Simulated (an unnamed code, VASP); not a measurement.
## CsI4: VASP beside the unnamed code

```
CELL_PARAMETERS angstrom
0.00000 5.03848 5.03848
5.03848 0.00000 5.03848
5.03848 5.03848 0.00000
ATOMIC_POSITIONS crystal
Cs 0.25000 0.25000 0.25000
I 0.87486 0.37542 0.87486
I 0.87486 0.87486 0.87486
I 0.37542 0.87486 0.87486
I 0.87486 0.87486 0.37542
```

Alike in both runs: task relaxation of cell and atoms; functional PBE; k mesh 6 × 6 × 6; occupations gaussian, width 0.1 eV; no spin polarisation.

|  | VASP | unnamed code |
| --- | --- | --- |
| version | VASP 6.6.1 | unnamed code |
| potentials or method | VASP PAW PBE potentials, release 64 (Cs_sv, I) | scalar-relativistic, plane waves, PAW |
| plane-wave cutoff (eV) | 600 | 420 |
| valence electrons in the cell | 37 | 77 |

|  | VASP | unnamed code | unnamed code less VASP |
| --- | --- | --- | --- |
| gap on the k mesh at the Fermi level, each at its own relaxed structure (eV) | none | none | - |
| relaxed volume (Å³/atom) | 53.00 | 52.96 | -0.037 |
| relaxed cell length with the largest relative difference (Å) | 7.210 | 7.208 | -0.0017 |
| energy change over the relaxation (meV/atom) | -3 | -3 | 0.0 |

A gap of «none» marks a metal or a gap that the smearing closes. The two sets of potentials don't hold the same shells in valence. The unnamed code warned: «xc_potential_rough_in_thin_density».

Caveats: an odd number of electrons without spin polarisation forces a metal; a magnetic or distorted state may lie lower. The runs have no spin-orbit coupling, so splittings on Cs, I are missing.

How long it took:

|  | VASP | unnamed code |
| --- | --- | --- |
| wall time | not given | 63 s |
| run on | 1 core | 1 thread |
| processor | AMD EPYC 9R45 (Zen 5) | Intel Xeon Platinum 8488C (Sapphire Rapids) |
| launch command | `mpirun -np 1 vasp_std > vasp.out` | `dft run input.yaml --threads 1 --pin off --max-ram 2048MiB --backend cpu --events-out ev --progress --plain --runs-dir out` |

Each time is that of a single run on a host shared with other jobs, which can slow it. The unnamed code's time covers its whole relaxation, of 4 steps. The unnamed code was a development build.
